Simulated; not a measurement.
# GaAs: the cost of one run

Program: an electronic-structure code. Level of theory: DFT PBE+D3(BJ), scalar-relativistic, plane waves, PAW. These are calculated values, not measurements.

30 further runs of the same task are left out: 30 set aside as unsound or not needed. Runs told in other sessions of the task aren't counted.

### 1 The starting structure

Symmetry: P3m1, No. 156, trigonal system. The conventional cell has a = 4.225 Å, b = 4.225 Å, c = 28.000 Å, α = 90.00°, β = 90.00°, γ = 120.00°. Around Ga (site symmetry 3m) lie 3 As at 2.44 Å. Around As (site symmetry 3m) lie 3 Ga at 2.44 Å.

Coordinates:

```
CELL_PARAMETERS angstrom
4.22500 0.00000 0.00000
-2.11250 3.65896 0.00000
0.00000 0.00000 28.00000
ATOMIC_POSITIONS crystal
Ga 0.33333 0.66667 0.50255
As 0.66667 0.33333 0.49745
```

This is the geometry of the first run shown, built on a cell relaxed beforehand with the same method.

### 2 What is varied

Atoms count from 1 in the order of the input.

The lattice constant and the buckling of a sheet are varied, nothing relaxed.

- lattice constant a of the sheet (both vectors scaled alike): 8 values from 3.773 to 4.225 Å
- buckling: height of Ga1 above As2: 8 values from 0.000 to 1.000 Å

Nothing else is relaxed. Points are written as (first, second).

### 3 Point (4.225 Å, 0.143 Å)

The sheet is isolated along c: the input cuts the Coulomb interaction between periodic copies.

File input.yaml:

```yaml
crystal:
  lattice:
    - [4.225, 0.0, 0.0]
    - [-2.1125, 3.658957331, 0.0]
    - [0.0, 0.0, 28.0]
  atoms:
    - { symbol: Ga, position: [0.3333333333, 0.6666666667, 0.5025535714] }
    - { symbol: As, position: [0.6666666667, 0.3333333333, 0.4974464286] }
  periodic: [true, true, false]
basis:
  ecutwfc: 420
kpoints:
  mp_grid: { grid: [9, 9, 1] }
hamiltonian:
  xc: pbe
  pseudopotentials: { kind: paw, paw: { folder: soft_1 } }
  dispersion: d3bj
scf:
  occupations: { method: gaussian, width: 0.02 }
output:
  forces: true
  stress: true
  eigenvalues: true
```

Launch:

```bash
> dft run input.yaml --threads 1 --pin off --max-ram 3072MiB --backend cpu --events-out ev --progress --plain --runs-dir out
```

Q: Estimate wall time and peak memory on 1 thread of Arm Neoverse V2, shared host.

About 7.9 s, with a peak of 0.5 GiB.
